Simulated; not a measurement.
rocksalt-structured EuTe

**The experiment.** The Crystallography Open Database holds a cell as deposited of cubic EuTe (space group Fm-3m), temperature not stated (1963): a = 6.584 Å, 35.68 Å³/atom.

The computed numbers are results of PBEsol, scalar-relativistic (collinear spin) in a plane-wave PAW code at 420 eV, 8×8×8 k-mesh, Gaussian smearing of 0.05 eV; PAW files: the program's generated set soft_2.

```
Eu Te
1.0
     0.00000    3.19300    3.19300
     3.19300    0.00000    3.19300
     3.19300    3.19300    0.00000
Eu Te
1 1
Direct
  0.50000 0.50000 0.50000
  0.00000 0.00000 0.00000
```

The start was a prototype's sites filled with these elements; the Crystallography Open Database holds the compound in this structure.

Magnetic state: ferromagnetic, site spin moments Eu 6.80; Te -0.06 μB.

The cell above was scaled in volume, its shape and atoms being fixed by the lattice's symmetry. Energies are counted from the cell above.

| V (Å³/atom) | ΔE (meV/atom) | P from the stress (GPa) |
| --- | --- | --- |
| 31.251 | 7.15 | 1.79 |
| 31.902 | 1.80 | 0.86 |
| 32.553 | 0.00 | 0.04 |
| 33.204 | 1.29 | -0.68 |
| 33.855 | 5.38 | -1.34 |

Do the energies and the pressures agree? Compare −ΔE/ΔV between neighbouring points (1 meV/Å³ = 0.1602 GPa) with the mean of their pressures.

```
interval (Å³/atom)  −ΔE/ΔV (GPa)  mean P (GPa)
    31.25 to 31.90           1.3           1.3
    31.90 to 32.55           0.4           0.5
    32.55 to 33.20          -0.3          -0.3
    33.20 to 33.86          -1.0          -1.0
```
They differ by 0.01 GPa at most.

What do the two routes give for V0, B0 and B0′?

A third-order Birch–Murnaghan fit of the energies: V0 = 32.59 Å³/atom, B0 = 38 GPa, B0′ = 5.1. A polynomial of P in ln V, with B = −dP/d ln V at P = 0: V0 = 32.59 Å³/atom, B0 = 38 GPa, B0′ = 4.8.

B0·V0 = 38.2 GPa × 32.59 Å³ = 7.76 eV/atom sets the scale: near the minimum ΔE ≈ ½ B0 V0 x², with x = V/V0 − 1, and a pressure of 0.4 GPa squeezes the volume by about 1 %. At the ends of the curve: x = −4.1 % predicts 6.6 meV/atom and the run gives 7.1; x = +3.9 % predicts 5.8 meV/atom and the run gives 5.4. The curve is steeper than the parabola on the compressed side and flatter on the expanded side: the bulk modulus rises with pressure.

**Comparison.** The computed cell (6.386 Å, 32.55 Å³/atom) differs from the database's by −8.8 % in volume, about −3.0 % in length. That is a large miss for PBEsol, or the entry is off.

Without a U the 4f levels of Eu lie too near the Fermi level, so their share of the states there, and what hangs on it, is overstated. These numbers lack spin–orbit coupling. The run wasn't fully tested for a lower electronic state. Site moments are of spin, integrated over atomic spheres. Only parallel moments were tried, so the real magnetic order may be another. The run is a metal.

Timing: 5 of the runs behind this (inputs of 2 atoms) needed 2.9 to 4.2 s of wall time each (median 3 s), on 4 threads (processor not recorded). The program was a development build.
